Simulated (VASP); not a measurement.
Wanted: the native input for a VASP 6.6.1 run.

```
Task                   : single point
Functional             : PBE
Dispersion             : D3(BJ)
Potentials or basis    : VASP PAW PBE potentials, release 64 (Mo_sv, S)
Cutoff                 : 520 eV
k mesh                 : 12 × 12 × 1
Occupations            : gaussian, width 0.02 eV
Spin                   : no spin polarisation
Dipole correction      : yes
Further INCAR settings : ALGO = Fast; EDIFF = 1e-06; NBANDS = 20
```

The structure of MoS2 lies in POSCAR:

```
MoS2
1.0
    3.1540364383      0.0000000000      0.0000000000
   -1.5770182191      2.7314756800      0.0000000000
    0.0000000000      0.0000000000     32.0000000000
Mo S
1 2
Direct
    0.0000000000      0.0000000000      0.5000000000
    0.3333333333      0.6666666667      0.5489830189
    0.3333333333      0.6666666667      0.4510169811
```

The cell was built by a generator and needn't be a form met in nature.

The input as run:

INCAR

```
SYSTEM = MoS2
PREC = Accurate
ENCUT = 520
EDIFF = 1E-6
ISMEAR = 0
SIGMA = 0.02
LREAL = .False.
LASPH = .True.
NELM = 100
ALGO = Fast
ISIF = 2
LWAVE = .False.
LCHARG = .False.
LDIPOL = .True.
IDIPOL = 3
DIPOL = 0.5 0.5 0.500
GGA = PE
IVDW = 12
NBANDS = 20
```

KPOINTS

```
Automatic mesh
0
Gamma
  12 12 1
  0 0 0
```

Potentials or basis: VASP PAW PBE potentials, release 64 (Mo_sv, S).

Launch:

```bash
$ cat potpaw_PBE.64/Mo_sv/POTCAR potpaw_PBE.64/S/POTCAR > POTCAR
$ mpirun -np 1 vasp_std > vasp.out
```

It gave:

- Largest force: 0.013 eV/Å
- Band gap on the k mesh: 1.78 eV, direct
- Dispersion energy per atom: -0.319 eV

Wall time 90 s on 1 thread of Intel(R) Xeon(R) Platinum 8488C (Sapphire Rapids), on a shared host, peak memory 0.42 GiB.
